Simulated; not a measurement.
Input

```yaml
crystal:
  lattice:
    - [4.0653641883, 0.0, 0.0]
    - [-2.0326820941, 3.5207086627, 0.0]
    - [0.0, 0.0, 2.4401480693]
  atoms:
    - { symbol: Cu, position: [1.0, 1.0, 0.0] }
    - { symbol: Cu, position: [0.3333333333, 0.6666666667, 0.5] }
    - { symbol: Cu, position: [0.6666666667, 0.3333333333, 0.5] }
hamiltonian:
  xc: r2scan
  pseudopotentials:
    kind: paw
    paw:
      Cu: "pseudopotentials/Cu.paw"
basis:
  ecutwfc: 500
  fft_grid_basis: typed
kpoints:
  mp_grid: { grid: [10, 10, 14], shift: [0, 0, 0] }
magnetization:
  spin_polarized: false
scf:
  occupations: { method: fermi_dirac, width: 0.1 }
  lower_state_search: "off"
output:
  stress: true
```

and its output:

```
Engine: dft, x86_64-unknown-linux-gnu
Pseudopotentials: kind: paw
Pseudopotential: Cu, paw, valence charge 19, recommended cutoff 500 eV (meta_gga) 
Functional definition: r2SCAN
  parameter k0 = 0.174
  parameter k1 = 0.065
  parameter a1 = 4.9479
  exchange = r2scan_x(k0 = k0, k1 = k1, a1 = a1)
  correlation = r2scan_c
Crystal: 3 atoms, lattice volume = 34.926 Å³
Basis set: ecut = 500 eV, 927 PW (Γ), exchange–correlation on 120×120×72 points (64 copies of the dense FFT grid, shifted against one another)
Bands: 33, of which v1, the nominal top of the filled ones, is band 29 counted from 1 (28 counted from 0)
Symmetry: 24 space group operations
Space group: P6/mmm (ITA 191), of the structure as read, at distance tolerance 3.3e-5 Å
k-points: 112 of 1400
Non-local potential: Cu, projectors of the file, l = 0: 3, l = 1: 2, l = 2: 3, l = 3: 1
PAW form: soft (Blöchl's): semilocal exchange-correlation on the pseudo side does not see the compensation charge
PAW frozen core: Cu, regenerated for the run's functional (the file was generated under x = pbe(κ = 0.804, μ = 0.2195149727645171), c = pbe(β = 0.06672455060314922))
PAW one-centre angular grid: Cu, 590 points (default); XC on 160 Gauss nodes
Initial density: superposition of atomic densities (neutral atoms: chi_scale 0, normalization atom), corrected by the library's trained network
Initial wavefunctions: pseudopotential atomic-orbital guess
Functional: x = r2scan, c = r2scan; τ floored in thin density (d = 2e-4 eV/Å³)
SCF iter   1: F=-19893.269498 eV  HF=-19893.536405 eV  |F-HF|=2.67e-1  |Δ(HF+E_count)|=         —  Δρ=4.07e-2  dr2=3.19e-1  dr2_τ=2.40e-3  ethr=1.77e-3  ⟨swp⟩=4.5  Hψ=12118  notcnv=0
SCF iter   2: F=-19893.421002 eV  HF=-19893.502139 eV  |F-HF|=8.11e-2  |Δ(HF+E_count)|=   3.43e-2  Δρ=1.16e-2  dr2=1.65e-2  dr2_τ=3.68e-3  ethr=5.59e-4  ⟨swp⟩=2.0  Hψ=7276  notcnv=0  defer=17
SCF iter   3: F=-19893.474509 eV  HF=-19893.481916 eV  |F-HF|=7.41e-3  |Δ(HF+E_count)|=   2.02e-2  Δρ=6.71e-3  dr2=1.09e-2  dr2_τ=7.82e-5  ethr=2.90e-5  ⟨swp⟩=2.0  Hψ=7806  notcnv=0  defer=17
SCF iter   4: F=-19893.439465 eV  HF=-19893.485046 eV  |F-HF|=4.56e-2  |Δ(HF+E_count)|=   3.13e-3  Δρ=1.26e-2  dr2=4.12e-2  dr2_τ=1.29e-4  ethr=1.91e-5  ⟨swp⟩=2.0  Hψ=6957  notcnv=0  defer=16  recentre
SCF iter   5: F=-19893.478997 eV  HF=-19893.478818 eV  |F-HF|=1.79e-4  |Δ(HF+E_count)|=   6.23e-3  Δρ=6.66e-4  dr2=4.20e-5  dr2_τ=5.11e-6  ethr=1.91e-5  ⟨swp⟩=2.0  Hψ=6591  notcnv=0  defer=16
SCF iter   6: F=-19893.479132 eV  HF=-19893.479120 eV  |F-HF|=1.20e-5  |Δ(HF+E_count)|=   3.02e-4  Δρ=1.53e-4  dr2=1.80e-6  dr2_τ=7.49e-7  ethr=7.36e-8  ⟨swp⟩=2.0  Hψ=6939  notcnv=0  defer=16
SCF iter   7: F=-19893.479136 eV  HF=-19893.479136 eV  |F-HF|=1.56e-7  |Δ(HF+E_count)|=   1.64e-5  Δρ=6.28e-5  dr2=7.97e-7  dr2_τ=2.14e-8  ethr=3.16e-9  ⟨swp⟩=2.0  Hψ=6916  notcnv=0  defer=16
SCF iter   8: F=-19893.479137 eV  HF=-19893.479136 eV  |F-HF|=1.88e-8  |Δ(HF+E_count)|=   3.78e-7  Δρ=1.03e-5  dr2=1.49e-8  dr2_τ=1.67e-9  ethr=1.75e-10  ⟨swp⟩=2.8  Hψ=13800  notcnv=0
SCF 1 converged in 8 iterations: F = -19893.479137 eV  dr2 = 1.49e-8
SCF converged after 8 iterations
Free energy (F): -19893.479137 eV
Harris-Foulkes:  -19893.479136 eV  (|F-HF|=1.88e-8)
Internal energy: -19893.448469 eV  (E = F + TS)
E sigma→0 (E₀):  -19893.463803 eV
Entropy (-TS):   -0.030667 eV (-10.222 meV/atom)
Fermi energy:    16.888789 eV
--- Per-component energies (eV) ---
  E_band       = -1143.537739
  E_kinetic    = 899.930906
  E_local      = -12134.903317  (includes V_loc(G=0)·N_el)
  E_nonlocal   = 1187.641935
  E_hartree    = 5363.314377
  E_xc         = -251.349305
  E_vxc        = -373.933641  (∫ρ·V_xc dr)
  E_paw        = -5035.701276  (= ΣΔE_a)
  E_vpaw       = -1475.814500  (= ΣTr[D̂ρ^β])
  E_aug_tail   = 0.000427  (compensation charges beyond the density's cutoff)
  E_vtau       = 26.920519  (kinetic-family band-sum trace: ∫τ·v_τ [+ j·A + Jᵃ·Aᵃ] dr)
  E_ewald      = -9921.478893
  E_core_change = -0.903324  (= ΣΔE_core)
  E_smearing   = -0.030667  (= −TS)
  E_closure    = 0.000000  (closes the sum)
  Σ components = -19893.479137   (vs F -19893.479137, Δ=0.00e0)
--- Stress (GPa, compression-positive) ---
        0.154079      -0.000000       0.000000
       -0.000000       0.154079       0.000000
        0.000000       0.000000      -0.284850
  P = ⅓ Tr σ = 0.0078 GPa (0.078 kbar)
```

Command:

```sh
dft run input.yaml --threads 1 --pin off --max-ram 3584MiB --backend cpu --events-out ev --progress --plain --runs-dir out
```

On 1 thread of Intel(R) Xeon(R) Platinum 8259CL CPU @ 2.50GHz (Skylake/Cascade Lake) (shared host) this took about 27 s of wall time and 27 s of CPU time.
